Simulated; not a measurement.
**YbSi2 (AlB2 type): exact exchange against the cheap answer (a further series)**

How far do hybrid functionals move YbSi2 (AlB2 type) from its cheap description, and at what price?

Method: DFT at several levels, plane waves, PAW.

2 further runs of the same task are left out: 1 that didn't finish, 1 set aside as unsound or not needed.

### Step 1. The system as given

It takes space group P6/mmm (No. 191, hexagonal). The conventional cell has a = 3.946 Å, b = 3.946 Å, c = 3.719 Å, α = 90.00°, β = 90.00°, γ = 120.00°. Around Yb (site symmetry 6/mmm) lie 12 Si at 2.94 Å. Si (site symmetry -6m2) has 3 Si at 2.28 Å and 6 Yb at 2.94 Å as nearest neighbours.

Coordinates:

```cif
data_structure
_symmetry_space_group_name_H-M 'P6/mmm'
_symmetry_Int_Tables_number 191
_cell_length_a 3.9459
_cell_length_b 3.9459
_cell_length_c 3.7193
_cell_angle_alpha 90.000
_cell_angle_beta 90.000
_cell_angle_gamma 120.000
_cell_volume 50.15
loop_
_atom_site_label
_atom_site_type_symbol
_atom_site_symmetry_multiplicity
_atom_site_Wyckoff_symbol
_atom_site_fract_x
_atom_site_fract_y
_atom_site_fract_z
_atom_site_occupancy
Yb1 Yb 1 a 0.00000 0.00000 0.00000 1
Si1 Si 2 d 0.33333 0.66667 0.50000 1
```

At PBE, an earlier run found 9.00 GPa for this cell of 16.717 Å³/atom (8×8×6 mesh), metallic. The cell is compressed at this level.

The cell stays fixed from here on.

Levels to run, all on a 6×6×6 mesh: HSE06; ωPBEh; HSE06 form (fraction 0.3). Hardware: 4 threads of Arm Neoverse V1, shared host.

An earlier series ran PBE on this mesh: volume 16.717 Å³/atom, pressure 9.34 GPa, a metal on this mesh.

### Step 2. HSE06

File input.yaml:

```yaml
crystal:
  lattice:
    - [3.9458968781, 1.0e-10, 0.0]
    - [-1.9729484391, 3.4172469371, 0.0]
    - [0.0, 0.0, 3.7192682528]
  atoms:
    - { symbol: Yb, position: [0.0, 0.0, 0.0] }
    - { symbol: Si, position: [0.3333333333, 0.6666666667, 0.5] }
    - { symbol: Si, position: [0.6666666667, 0.3333333333, 0.5] }
basis:
  ecutwfc: 420
  ecutrho_ratio: 4
kpoints:
  mp_grid: { grid: [6, 6, 6] }
hamiltonian:
  xc: hse06
scf:
  occupations: { method: gaussian, width: 0.05 }
  n_extra_bands: 10
output:
  forces: true
  stress: true
  eigenvalues: true
  populations: true
  hubbard: { sites: [{ species: Yb, l: f }] }
  dos: { projected: true, de: 0.02 }
```

On the command line:

```bash
dft run input.yaml --threads 4 --pin off --max-ram 6144MiB --backend cpu --events-out ev --progress --plain --runs-dir out
```

After this run come: ωPBEh; HSE06 form (fraction 0.3).

What does the calculation give? Wanted: for each run, exact exchange; change of gap; pressure.

The runs gave:

| level | exact exchange | gap on the mesh (eV) | change of gap (eV) | pressure (GPa) | wall time | CPU time |
| --- | --- | --- | --- | --- | --- | --- |
| PBE (earlier series) | 0.00 | metal | 0 | 9.3 | 1.1 s | 3.7 s |
| HSE06 | 0.25 | metal | 0 | 10.9 | 26 s | 91 s |
| ωPBEh | 0.25 | metal | 0 | 10.5 | 25 s | 89 s |
| HSE06 form (fraction 0.3) | 0.30 | metal | 0 | 11.2 | 27 s | 95 s |

Changes count from PBE. Times are on 4 threads of Arm Neoverse V1, shared host; the hybrid runs also made densities of states.

Every hybrid shown leaves the cell metallic on this mesh. The pressure spans 9.3 to 11.2 GPa, negative where a level wants a smaller cell on this coarse mesh, whose own error is in all of them. «metal» means no gap on the mesh; bands that overlap can still move apart without opening one. The median run with exact exchange took 25 times the CPU time of the cheap one. Gaps are over this coarse mesh alone, and total energies of different levels can't be compared. Spin polarisation wasn't allowed in this run. The program warned that the SCF threshold is loose for the stress of this hybrid run. For a metal under a hybrid functional this mesh is coarse. Spin–orbit coupling is left out, though the cell holds Yb; it splits the 4f levels.
